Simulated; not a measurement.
**Energy ranking of CdSn2O3 structures**

Level of theory: DFT PBE, scalar-relativistic, plane waves, PAW. Settings: cutoff 420 eV, Γ-centred meshes spaced at most about 0.3 Å⁻¹, and about 0.25 Å⁻¹ or finer for metals (2π included), Gaussian smearing. No spin polarisation.

The zero of energy is the elements' standard structures at the same level (O₂ as a molecule); no fitted shifts are applied. The references include grey tin.

These are static total energies at zero pressure. The comparison covers the computed candidates alone. No dispersion correction is applied, so the spacing and binding between layers, chains or molecules are poorly described (P3m1), and this can change margins and order among such cells. Kohn–Sham gaps at this level usually fall short of measured ones. The zero gap of Cmmm may come from the functional, which often closes small gaps. O stands nearly free of neighbours here, and without spin polarisation the energy of such atoms comes out too high.

Invented guesses were relaxed alike, and ends that match in structure were merged. ΔE counts from the first row. Coordination counts O atoms around Cd and Sn (those within 1.25 times the shortest such distance or 1.15 times the sum of covalent radii, 1.27 where that leaves under three; the shortest distance is added where it exceeds 1.18 times the sum of covalent radii; a slash parts the counts of unlike sites). The ends were matched against large subsets of the Crystallography Open Database and the Materials Project, so a missing match doesn't prove that a structure is unreported.

```tsv
#	reached from	type and space group	atoms	Å³/atom	coordination	ΔE (meV/atom)	gap on mesh (eV)	in databases
1	a relaxed cell, shaken at random and relaxed again	P3m1 (No. 156)	12	18.6	Cd 6 from 3.2 Å/6+6 from 3.0 Å, Sn 3/6	0	0.70	no match
2	random cell	P6/mmm (No. 191)	6	16.4	Cd 6 from 3.0 Å, Sn 6	171	0.00	no match
3	TmCo3B2 type (P6/mmm)	P6/mmm (No. 191)	6	16.4	Cd 12 from 3.4 Å, Sn 6	220	0.00	no match
4	random cell	Cmmm (No. 65)	6	20.9	Cd 4, Sn 2	702	0.00	no match
```

The lowest: Space group P3m1 (No. 156), trigonal, a = 5.827 Å, c = 7.604 Å. Cd on its first site has 6 O at 3.01 Å, 1 Cd at 3.17 Å, 6 Sn at 3.38–3.47 Å and 6 O at 3.44 Å; Cd on its second site has 1 Cd at 3.17 Å, 6 O at 3.21 Å and 3 Sn at 3.37 Å; Sn on its first site has 3 O at 2.17 Å; Sn on its second site has 3 O at 2.07 Å and 3 O at 2.22 Å; O on its first site has 3 Sn at 2.08–2.22 Å, 3 O at 2.59–2.68 Å and 2 Cd at 3.01 Å; 3 more sites not described. Its energy over the elements is −0.919 eV/atom. It lies below the elements, which doesn't yet make it stable against other compounds or structures. An observed structure of this formula, if there is one, may be missing.

```cif
data_structure
_symmetry_space_group_name_H-M 'P3m1'
_symmetry_Int_Tables_number 156
_cell_length_a 5.8272
_cell_length_b 5.8272
_cell_length_c 7.6045
_cell_angle_alpha 90.000
_cell_angle_beta 90.000
_cell_angle_gamma 120.000
_cell_volume 223.62
loop_
_atom_site_label
_atom_site_type_symbol
_atom_site_symmetry_multiplicity
_atom_site_Wyckoff_symbol
_atom_site_fract_x
_atom_site_fract_y
_atom_site_fract_z
_atom_site_occupancy
Cd1 Cd 1 a 0.00000 0.00000 0.84469 1
Cd2 Cd 1 a 0.00000 0.00000 0.42791 1
Sn1 Sn 1 b 0.33333 0.66667 0.14260 1
Sn2 Sn 1 b 0.33333 0.66667 0.73416 1
Sn3 Sn 1 c 0.66667 0.33333 0.40147 1
Sn4 Sn 1 c 0.66667 0.33333 0.80928 1
O1 O 3 d 0.02671 0.51336 0.94286 1
O2 O 3 d 0.97289 0.48645 0.60396 1
```

The second: Space group P6/mmm (No. 191), hexagonal, a = 6.086 Å, c = 3.073 Å. Around Cd lie 6 O at 3.04 Å and 2 Cd at 3.07 Å; Sn has 6 O at 2.33 Å; O is surrounded by 4 Sn at 2.33 Å, 2 Cd at 3.04 Å and 6 O at 3.04–3.07 Å. Counting O atoms around Cd and Sn, the first has Cd 6 from 3.2 Å/6+6 from 3.0 Å, Sn 3/6 and the second has Cd 6 from 3.0 Å, Sn 6. Shaken at random and relaxed again, row 2 falls into row 1, 171 meV/atom lower, so it is a saddle point or a shallow minimum. Cells without such a test can be saddle points. Some candidate types were left out of the draw beforehand, so a known form may be missing.
